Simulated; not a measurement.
# LaN (zincblende): other levels of theory at one geometry

Aim: keep the cell of LaN (zincblende) fixed and change the level of theory, to see how the gap and the pressure move. The cell was built by placing the elements on the sites of a structure type; the runs don't test whether it is the stable form.

Method: DFT at several levels, plane waves, PAW.

4 further runs of the same task are left out: 1 that didn't finish, 3 set aside as unsound or not needed.

## Step 1: The system as given

Symmetry: F-43m, No. 216, cubic system. Conventional cell: a = 5.613 Å, b = 5.613 Å, c = 5.613 Å, α = 90.00°, β = 90.00°, γ = 90.00°. Around La (site symmetry -43m) lie 4 N at 2.43 Å. N (site symmetry -43m) is surrounded by 4 La at 2.43 Å.

Structure file:

```
CELL_PARAMETERS angstrom
0.00000 2.80646 2.80646
2.80646 0.00000 2.80646
2.80646 2.80646 0.00000
ATOMIC_POSITIONS crystal
La 0.00000 0.00000 0.00000
N 0.25000 0.25000 0.25000
```

This cell comes from an earlier session at PBE: 22.104 Å³/atom at 0.00 GPa, on a 10×10×10 mesh, mesh gap 1.17 eV.

Levels to run: PBE+SOC; r²SCAN; PBEsol; LDA; HSE06. Hardware: 2 threads of Arm Neoverse N1, shared host.

## Step 2: PBE+SOC

File input.yaml:

```yaml
crystal:
  lattice:
    - [0.0, 2.8064599002, 2.8064599002]
    - [2.8064599002, 0.0, 2.8064599002]
    - [2.8064599002, 2.8064599002, 0.0]
  atoms:
    - { symbol: La, position: [0.0, 0.0, 0.0] }
    - { symbol: "N", position: [0.25, 0.25, 0.25] }
basis:
  ecutwfc: 420
  ecutrho_ratio: 4
kpoints:
  mp_grid: { grid: [10, 10, 10] }
hamiltonian:
  xc: pbe
scf:
  occupations: { method: gaussian, width: 0.05 }
output:
  forces: true
  stress: true
  eigenvalues: true
  populations: true
  hubbard: { sites: [{ species: La, l: f }] }
  dos: { projected: true, de: 0.02 }
  write_density: true
  write_potential: true
  elf: true
  volumetric_format: npy
magnetization:
  noncollinear: true
  spin_orbit: true
```

Launch:

```console
dft run input.yaml --threads 2 --pin off --max-ram 2662MiB --backend cpu --events-out ev --progress --plain --runs-dir out
```

Output:

```text
Warning: RAYON_NUM_THREADS=2 ignored (pool sized by the plan → 2); use --threads N
La: projections on atomic orbitals take those of the free atom [Kr 4d10] 4f0 5s2 5p6 5d1 6s2, of charge +0.00 (hamiltonian.pseudopotentials.projection_atoms); the dataset's partial waves leave at most 8.5e-6 of an orbital's norm unspanned inside its sphere
Engine: dft, aarch64-unknown-linux-gnu
Pseudopotentials: kind: paw_fr
Pseudopotential: La, paw_fr, valence charge 11, recommended cutoff 420 eV (normal), La.paw#standard-fr
Pseudopotential: N, paw_fr, valence charge 5, recommended cutoff 420 eV (normal), N.paw#standard-fr
Functional definition: PBE
  parameter kappa = 0.804
  parameter beta = 0.06672455060314922
  exchange = pbe_x(kappa = kappa, mu = beta*pi^2/3)
  correlation = pbe_c(beta = beta)
non-collinear run that drives no moment, with spin-orbit: no starting moment large enough to seed its density (crystal.atoms[].spin), no starting occupations that ask for one, no magnetisation constraint and no magnetic field, so the semilocal B_xc is pinned to zero
Crystal: 2 atoms, lattice volume = 44.209 Å³
Basis set: ecut = 420 eV, 869 PW (Γ), exchange–correlation on 54×54×54 points (8 copies of the dense FFT grid, shifted against one another)
Bands: 24, of which v1, the nominal top of the filled ones, is band 16 counted from 1 (15 counted from 0)
Symmetry: 24 space group operations + 24 with time reversal
Magnetic group: BNS 216.75 (UNI 1577), of the structure as read, at distance tolerance 3.5e-5 Å
k-points: 47 of 1000 (time reversal used)
Projection manifold: j_resolved (fully-relativistic pseudo-atomic orbitals)
Non-local potential: La, projectors of the file, l = 0: 3, l = 1: 4, l = 2: 4, l = 3: 6
Non-local potential: N, projectors of the file, l = 0: 2, l = 1: 4, l = 2: 2
PAW form: soft (Blöchl's): semilocal exchange-correlation on the pseudo side does not see the compensation charge
PAW one-centre angular grid: La, 590 points (default); XC on 64 Gauss nodes
PAW one-centre angular grid: N, 110 points (default); XC on 64 Gauss nodes
Initial density: superposition of atomic densities (chi_scale 0.1, normalization cell, long waves kept (reshape's long-wave potential 0.00 eV rms))
Initial wavefunctions: pseudopotential atomic-orbital guess
Functional: x = pbe(κ = 0.804, μ = 0.2195149727645171), c = pbe(β = 0.06672455060314922)
SCF iter   1: F=—  HF=-6642.357993 eV  |F-HF|=—  |Δ(HF+E_count)|=         —  Δρ=5.20e-2  dr2=2.33e0  dr2_m=0.00e0 (ungated)  ethr=3.10e-3  |M|=0.00e0 ∫|m|=0.00e0 μB  |m|>n=0.0e0 m-floor=0.0e0 τ_xc=0.0e0  β_m=0.30  ⟨swp⟩=4.5  Hψ=6274  notcnv=0
preconditioner: auto → none  [insulator: Δε(μ)=1.980 eV  Ē_g=12.087 eV  σ=0.050 eV  W_gap=1.00  n_scr=14 (ndim 8)  ℏωp=20.9 eV  f_vac=0.000  D(μ)=0.00/eV (n_scr^D=0)  ε∞_Penn≈4.0]
SCF iter   2: F=—  HF=-6641.954255 eV  |F-HF|=—  |Δ(HF+E_count)|=   4.04e-1  Δρ=3.74e-2  dr2=5.00e-1  dr2_m=0.00e0 (ungated)  ethr=3.10e-3  |M|=0.00e0 ∫|m|=0.00e0 μB  |m|>n=0.0e0 m-floor=0.0e0 τ_xc=0.0e0  β_m=0.30  ⟨swp⟩=2.9  Hψ=2217  notcnv=0  defer=150
SCF iter   3: F=—  HF=-6641.888679 eV  |F-HF|=—  |Δ(HF+E_count)|=   6.56e-2  Δρ=1.83e-2  dr2=1.76e-1  dr2_m=0.00e0 (ungated)  ethr=3.10e-3  |M|=0.00e0 ∫|m|=0.00e0 μB  |m|>n=0.0e0 m-floor=0.0e0 τ_xc=0.0e0  β_m=0.42  ⟨swp⟩=3.8  Hψ=1730  notcnv=0  defer=155
SCF iter   4: F=—  HF=-6641.882308 eV  |F-HF|=—  |Δ(HF+E_count)|=   6.37e-3  Δρ=3.85e-3  dr2=4.09e-3  dr2_m=0.00e0 (ungated)  ethr=1.10e-3  |M|=0.00e0 ∫|m|=0.00e0 μB  |m|>n=0.0e0 m-floor=0.0e0 τ_xc=0.0e0  β_m=0.51  ⟨swp⟩=3.6  Hψ=2157  notcnv=0  defer=158
SCF iter   5: F=—  HF=-6641.883679 eV  |F-HF|=—  |Δ(HF+E_count)|=   1.37e-3  Δρ=6.17e-4  dr2=8.43e-5  dr2_m=0.00e0 (ungated)  ethr=2.55e-5  |M|=0.00e0 ∫|m|=0.00e0 μB  |m|>n=0.0e0 m-floor=0.0e0 τ_xc=0.0e0  β_m=0.67  ⟨swp⟩=3.3  Hψ=2065  notcnv=0  defer=160
SCF iter   6: F=—  HF=-6641.883786 eV  |F-HF|=—  |Δ(HF+E_count)|=   1.07e-4  Δρ=1.32e-4  dr2=3.27e-6  dr2_m=0.00e0 (ungated)  ethr=5.27e-7  |M|=0.00e0 ∫|m|=0.00e0 μB  |m|>n=0.0e0 m-floor=0.0e0 τ_xc=0.0e0  β_m=0.82  ⟨swp⟩=2.6  Hψ=1789  notcnv=0  defer=160
SCF iter   7: F=-6641.883790 eV  HF=-6641.883790 eV  |F-HF|=5.19e-8  |Δ(HF+E_count)|=   4.34e-6  Δρ=9.13e-6  dr2=1.89e-8  dr2_m=0.00e0 (ungated)  ethr=6.25e-10  |M|=0.00e0 ∫|m|=0.00e0 μB  |m|>n=0.0e0 m-floor=0.0e0 τ_xc=0.0e0  ⟨swp⟩=15.3  Hψ=9960  notcnv=0
SCF 1 converged in 7 iterations: F = -6641.883790 eV  dr2 = 1.89e-8
SCF converged after 7 iterations
Magnetization: |M| = 0.0000 μB,  M = (+0.0000, +0.0000, +0.0000) μB
Absolute magnetization: 0.0000 μB (∫|m|)
  site 0: m = (+0.0000, +0.0000, +0.0000) μB, |m| = 0.0000 μB  (R = 1.00 Å)
  site 1: m = (+0.0000, +0.0000, +0.0000) μB, |m| = 0.0000 μB  (R = 1.00 Å)
Free energy (F): -6641.883790 eV
Harris-Foulkes:  -6641.883790 eV  (|F-HF|=5.19e-8)
Internal energy: -6641.883790 eV  (E = F + TS)
E sigma→0 (E₀):  -6641.883790 eV
Fermi energy:    9.809539 eV
--- Per-component energies (eV) ---
  E_band       = -32.500967
  E_kinetic    = 322.465647
  E_local      = -581.624750  (includes V_loc(G=0)·N_el)
  E_nonlocal   = 141.488999
  E_hartree    = 196.281473
  E_xc         = -200.164770
  E_vxc        = -224.803444  (∫ρ·V_xc dr)
  E_paw        = -5548.535728  (= ΣΔE_a)
  E_vpaw       = -82.591130  (= ΣTr[D̂ρ^β])
  E_aug_tail   = 0.000090  (compensation charges beyond the density's cutoff)
  E_ewald      = -971.794752
  E_smearing   = -0.000000  (= −TS)
  E_closure    = -0.000000  (closes the sum)
  Σ components = -6641.883790   (vs F -6641.883790, Δ=0.00e0)
--- Forces (eV/Å), atoms counted from 1 ---
  atom   1  La     0.00000000     0.00000000     0.00000000
  atom   2  N     -0.00000000     0.00000000     0.00000000
  max |Σ_I F_I| component: 4.04e-16 eV/Å
--- Stress (GPa, compression-positive) ---
       -0.059404       0.000000      -0.000000
        0.000000      -0.059404       0.000000
       -0.000000       0.000000      -0.059404
  P = ⅓ Tr σ = -0.0594 GPa (-0.594 kbar)
--- Band table (eV; the first three rows and the last of 47) ---
  k-point 0: bands = ["-21.6740", "-21.6740", "-6.7951", "-6.7951", "-4.3102", "-4.3102", "-4.3102", "-4.3102", "-2.4036", "-2.4036", "7.2468", "7.2468", "7.2492", "7.2492", "7.2492", "7.2492", "10.3516", "10.3516", "12.8990", "12.8990", "12.8990", "12.8990", "13.0714", "13.0714"]
  k-point 1: bands = ["-21.6611", "-21.6611", "-6.8547", "-6.8547", "-4.5331", "-4.5331", "-4.3290", "-4.3290", "-2.1779", "-2.1779", "7.2165", "7.2165", "7.3145", "7.3151", "7.3151", "7.3209", "10.6763", "10.6763", "12.8592", "12.8725", "12.8776", "12.8776", "13.0299", "13.0299"]
  k-point 2: bands = ["-21.6268", "-21.6268", "-7.0218", "-7.0218", "-4.9385", "-4.9385", "-4.3775", "-4.3775", "-1.7705", "-1.7705", "7.3037", "7.3037", "7.4801", "7.4801", "7.4816", "7.4928", "11.3209", "11.3209", "12.7905", "12.8029", "12.8444", "12.8444", "12.9381", "12.9381"]
  k-point 46: bands = ["-21.4887", "-21.4887", "-7.7687", "-7.3040", "-6.2442", "-5.3112", "-5.0285", "-4.8982", "-0.9462", "-0.4293", "7.5338", "7.5377", "8.3304", "8.3320", "8.9517", "8.9995", "11.4075", "11.6419", "12.4704", "12.5237", "12.9793", "13.0215", "13.0686", "13.2107"]
--- Löwdin populations: 2 sites ---
  site symbol       q [e]
     0     La     10.3799
     1      N      5.5932
  spilling = 0.001685 (of n_electrons = 16.000000)
--- Occupation matrices: 1 shell (Löwdin-built; ε = 2.00e-2, provisional) ---
  La0 f_4F: site group Td (-43m)
  La0 f_4F spinor Tr n = 0.2536  λ = 0.012 0.012 0.012 0.012 0.012 0.012 0.022 0.022 0.022 0.022 0.023 0.023 0.025 0.025  [14× z3 0.14 (T1 0.43) G3/2(0.57)]
  Tr n, λ and their labels are of the run-group-symmetrised matrices; stabiliser: 48 of 48 elements of G0×{1,Θ} (closed), max defect 1.0e-16 at τ = 4.2e-3
```

Run time: 17 s. Hardware: 2 threads of Arm Neoverse N1, shared host; peak memory 0.48 GiB.

Result: volume 22.104 Å³/atom, pressure -0.06 GPa, gap on the mesh 1.09 eV.

States per cell in windows of 1 eV (zero at the valence-band top), total and by projection:

| from | to | total | N 2p | La 5d | La 4f |
| --- | --- | --- | --- | --- | --- |
| -7 | -6 | 0.00 | 0.00 | 0.00 | 0.00 |
| -6 | -5 | 0.00 | 0.00 | 0.00 | 0.00 |
| -5 | -4 | 0.00 | 0.00 | 0.00 | 0.00 |
| -4 | -3 | 0.00 | 0.00 | 0.00 | 0.00 |
| -3 | -2 | 0.70 | 0.37 | 0.23 | 0.01 |
| -2 | -1 | 3.27 | 2.01 | 0.96 | 0.10 |
| -1 | 0 | 2.03 | 1.44 | 0.33 | 0.11 |
| 0 | 1 | 0.00 | 0.00 | 0.00 | 0.00 |
| 1 | 2 | 0.06 | 0.00 | 0.00 | 0.02 |
| 2 | 3 | 1.97 | 0.13 | 0.97 | 0.52 |

The maps below are laid out on this run's own conventional cell (a, b, c = 5.613, 5.613, 5.613 Å).

Density in a lattice plane of the grid's cell (edges 5.61 and 5.61 Å, at 0.000 of the third edge), which holds La.

Values in e/Å³, 12 rows by 12 columns:
```
1.63 1.57 0.68 0.13 0.05 0.04 0.03 0.04 0.05 0.13 0.68 1.57
0.96 0.68 0.26 0.12 0.08 0.05 0.04 0.05 0.08 0.12 0.26 0.68
0.15 0.13 0.12 0.12 0.12 0.13 0.15 0.13 0.12 0.12 0.12 0.13
0.04 0.05 0.08 0.12 0.26 0.68 0.96 0.68 0.26 0.12 0.08 0.05
0.03 0.04 0.05 0.13 0.68 1.57 1.63 1.57 0.68 0.13 0.05 0.04
0.03 0.03 0.04 0.15 0.96 1.63 1.37 1.63 0.96 0.15 0.04 0.03
0.03 0.04 0.05 0.13 0.68 1.57 1.63 1.57 0.68 0.13 0.05 0.04
0.04 0.05 0.08 0.12 0.26 0.68 0.96 0.68 0.26 0.12 0.08 0.05
0.15 0.13 0.12 0.12 0.12 0.13 0.15 0.13 0.12 0.12 0.12 0.13
0.96 0.68 0.26 0.12 0.08 0.05 0.04 0.05 0.08 0.12 0.26 0.68
1.63 1.57 0.68 0.13 0.05 0.04 0.03 0.04 0.05 0.13 0.68 1.57
1.37 1.63 0.96 0.15 0.04 0.03 0.03 0.03 0.04 0.15 0.96 1.63
```
Columns run along the first of these edges and rows up along the second, over one cell in 12 and 12 even steps from the bottom left corner. Atoms in the plane (fractional): La at (0.00, 0.00), La at (0.50, 0.50).

ELF in the same plane.

Ten even steps from ' ' (0.02) to '@' (0.82):
```
..--##@@@@++..                      ..++@@@@##--
%%%%@@@@##--..  ....          ....    --##@@@@%%
@@@@@@##--......::..          ..::......--##@@@@
##**==::....::--::..          ..::--::....::==**
..........::--::..................::--::........
      ..::--::....::==**##**==::....::--::..    
      ..::......--##@@@@@@@@@@##--......::..    
      ....    --##@@@@%%%%%%@@@@##--    ....    
            ..++@@@@##--..--##@@@@++..          
            ..**@@@@++      ++@@@@**..          
            ..++@@@@##--..--##@@@@++..          
      ....    --##@@@@%%%%%%@@@@##--..  ....    
      ..::......--##@@@@@@@@@@##--......::..    
      ..::--::....::==**##**==::....::--::..    
..........::--::..................::--::........
##**==::....::--::..          ..::--::....::==**
@@@@@@##--......::..          ..::......--##@@@@
%%%%@@@@##--    ....          ....    --##@@@@%%
..--##@@@@++..                      ..++@@@@##--
    ++@@@@**..                      ..**@@@@++  
```
Columns run along the first of these edges and rows up along the second, over one cell in 24 and 20 even steps from the bottom left corner. Atoms in the plane (fractional): La at (0.00, 0.00), La at (0.50, 0.50).

Both are smooth fields of the valence electrons: close to the nuclei they are not physical.

Outside the cores ELF peaks at 0.83 in the shell around N, 0.7 Å from N.

ELF in the plane through atom 1 (La) and two of its nearest N neighbours, 7.2 Å on a side, that atom in the middle and its first bond to the right.

Ten even steps from '0' (0.02) to '9' (0.89):
```
3211001355431000000036899
6787412688875310000000233
7678733898898631000000000
4016844861389752000000000
5137734885688741000000000
9999723789874210002221100
6887312443223320025665421
0111000014688984147898763
0000000158863687358878986
0000000279820267358504887
0000000159964787358878985
2100000015899995147887531
6420000000256641023223455
8752100000000000000268889
8875200000000000002798315
7985200000000000003897103
9752100011000000001589878
4210001344421000000147999
5676312688764210000001344
```
Atoms in the plane (Å from the middle): La (-3.2, 2.3), N (-0.8, 2.3), La (0.0, 0.0), N (2.4, 0.0), La (3.2, -2.3).

## Step 3: r²SCAN

input.yaml: that of step 2 with these lines changed.

```diff
@@ -9,3 +9,3 @@
 basis:
-  ecutwfc: 420
+  ecutwfc: 500
   ecutrho_ratio: 4
@@ -14,3 +14,3 @@
 hamiltonian:
-  xc: pbe
+  xc: r2scan
 scf:
@@ -23,3 +23,2 @@
   hubbard: { sites: [{ species: La, l: f }] }
-  dos: { projected: true, de: 0.02 }
   write_density: true
@@ -28,4 +27 @@
   volumetric_format: npy
-magnetization:
-  noncollinear: true
-  spin_orbit: true
```

Launch:

```console
dft run input.yaml --threads 2 --pin off --max-ram 2662MiB --backend cpu --events-out ev --progress --plain --runs-dir out
```

Output (excerpt; [...] marks lines left out):

```text
Warning: RAYON_NUM_THREADS=2 ignored (pool sized by the plan → 2); use --threads N
La: projections on atomic orbitals take those of the free atom [Kr 4d10] 4f0 5s2 5p6 5d1 6s2, of charge +0.00 (hamiltonian.pseudopotentials.projection_atoms); the dataset's partial waves leave at most 1.9e-5 of an orbital's norm unspanned inside its sphere
[...]
Pseudopotentials: kind: paw
Pseudopotential: La, paw, valence charge 11, recommended cutoff 500 eV (meta_gga), La.paw
Pseudopotential: N, paw, valence charge 5, recommended cutoff 500 eV (meta_gga), N.paw
Functional definition: r2SCAN
[...]
Crystal: 2 atoms, lattice volume = 44.209 Å³
Basis set: ecut = 500 eV, 1139 PW (Γ), exchange–correlation on 120×120×120 points (64 copies of the dense FFT grid, shifted against one another)
Bands: 12, of which v1, the nominal top of the filled ones, is band 8 counted from 1 (7 counted from 0)
Symmetry: 24 space group operations
[...]
  atom   1  La    -0.00000000     0.00000000     0.00000000
  atom   2  N     -0.00000000     0.00000000    -0.00000000
[...]
--- Stress (GPa, compression-positive) ---
       -0.391832      -0.000000      -0.000000
        0.000000      -0.391832       0.000000
       -0.000000       0.000000      -0.391832
  P = ⅓ Tr σ = -0.3918 GPa (-3.918 kbar)
--- Band table (eV; the first three rows and the last of 47) ---
  k-point 0: bands = ["-22.7849", "-5.7064", "-5.7064", "-5.7064", "-3.3058", "7.0525", "7.0525", "7.0525", "10.5773", "13.3493", "13.3493", "13.3493"]
[...]
--- Löwdin populations: 2 sites ---
  site symbol       q [e]
     0     La     10.3265
     1      N      5.6432
  spilling = 0.001893 (of n_electrons = 16.000000)
--- Occupation matrices: 1 shell (Löwdin-built; ε = 2.00e-2, provisional) ---
  La0 f_4F: site group Td (-43m)
  La0 f_4F -      Tr n = 0.1191  λ = 0.011 0.011 0.011 0.021 0.021 0.021 0.024  [7× z3 0.14 (T1 0.43) T1(0.43)]
  Tr n, λ and their labels are of the run-group-symmetrised matrices; stabiliser: 48 of 48 elements of G0×{1,Θ} (closed), max defect 9.3e-17 at τ = 4.2e-3
```

Run time: 7.7 s. Hardware: 2 threads of Arm Neoverse N1, shared host; peak memory 0.45 GiB.

Read off: volume 22.104 Å³/atom, pressure -0.39 GPa, gap on the mesh 1.51 eV.

Axes a, b and c in the maps are those of this run's conventional cell (a, b, c = 5.613, 5.613, 5.613 Å).

Density in a lattice plane of the grid's cell (edges 5.61 and 5.61 Å, at 0.000 of the third edge), which holds La.

Ten even steps from '0' (0.02 e/Å³) to '9' (1.66 e/Å³):
```
899852000000000000025899
998631000000000000013689
765310000000000000001356
222100000000000000000122
000000000000000000000000
000000000122222100000000
000000001356765310000000
000000013689998631000000
000000025899899852000000
000000025998889952000000
000000025899899852000000
000000013689998631000000
000000001356765310000000
000000000122222100000000
000000000000000000000000
222100000000000000000122
765310000000000000001356
998631000000000000013689
899852000000000000025899
889952000000000000025998
```
Columns run along the first of these edges and rows up along the second, over one cell in 24 and 20 even steps from the bottom left corner. Atoms in the plane (fractional): La at (0.00, 0.00), La at (0.50, 0.50).

ELF in the same plane.

Values, 12 rows by 12 columns:
```
0.48 0.77 0.68 0.10 0.09 0.08 0.05 0.08 0.09 0.10 0.68 0.77
0.80 0.68 0.25 0.15 0.23 0.09 0.04 0.09 0.23 0.15 0.25 0.68
0.14 0.10 0.15 0.32 0.15 0.10 0.14 0.10 0.15 0.32 0.15 0.10
0.04 0.09 0.23 0.15 0.25 0.68 0.80 0.68 0.25 0.15 0.23 0.09
0.05 0.08 0.09 0.10 0.68 0.77 0.48 0.77 0.68 0.10 0.09 0.08
0.05 0.05 0.04 0.14 0.80 0.48 0.02 0.48 0.80 0.14 0.04 0.05
0.05 0.08 0.09 0.10 0.68 0.77 0.48 0.77 0.68 0.10 0.09 0.08
0.04 0.09 0.23 0.15 0.25 0.68 0.80 0.68 0.25 0.15 0.23 0.09
0.14 0.10 0.15 0.32 0.15 0.10 0.14 0.10 0.15 0.32 0.15 0.10
0.80 0.68 0.25 0.15 0.23 0.09 0.04 0.09 0.23 0.15 0.25 0.68
0.48 0.77 0.68 0.10 0.09 0.08 0.05 0.08 0.09 0.10 0.68 0.77
0.02 0.48 0.80 0.14 0.04 0.05 0.05 0.05 0.04 0.14 0.80 0.48
```
Columns run along the first of these edges and rows up along the second, over one cell in 12 and 12 even steps from the bottom left corner. Atoms in the plane (fractional): La at (0.00, 0.00), La at (0.50, 0.50).

Both are smooth fields of the valence electrons: close to the nuclei they are not physical.

Maxima of ELF outside the ion cores: 0.83 in the shell around N, 0.7 Å from N.

ELF in the plane through atom 1 (La) and two of its nearest N neighbours, 7.2 Å on a side, that atom in the middle and its first bond to the right.

Values, 10 rows by 13 columns:
```
0.31 0.18 0.07 0.17 0.55 0.47 0.19 0.05 0.03 0.04 0.32 0.78 0.85
0.68 0.69 0.69 0.37 0.81 0.80 0.75 0.35 0.06 0.05 0.04 0.03 0.03
0.50 0.36 0.72 0.41 0.72 0.60 0.79 0.42 0.07 0.06 0.06 0.03 0.02
0.62 0.80 0.32 0.21 0.43 0.27 0.28 0.21 0.07 0.52 0.62 0.41 0.11
0.03 0.02 0.02 0.03 0.51 0.80 0.34 0.77 0.29 0.78 0.65 0.81 0.59
0.05 0.02 0.02 0.03 0.53 0.82 0.42 0.79 0.29 0.78 0.65 0.81 0.53
0.58 0.22 0.05 0.03 0.04 0.24 0.64 0.47 0.08 0.29 0.21 0.38 0.49
0.77 0.71 0.24 0.05 0.05 0.04 0.02 0.02 0.02 0.26 0.86 0.32 0.48
0.80 0.52 0.12 0.06 0.13 0.09 0.04 0.02 0.02 0.17 0.80 0.71 0.80
0.50 0.68 0.31 0.26 0.73 0.72 0.46 0.11 0.03 0.04 0.07 0.34 0.47
```
Atoms in the plane (Å from the middle): La (-3.2, 2.3), N (-0.8, 2.3), La (0.0, 0.0), N (2.4, 0.0), La (3.2, -2.3).

(Continued in part 2 of 2.)
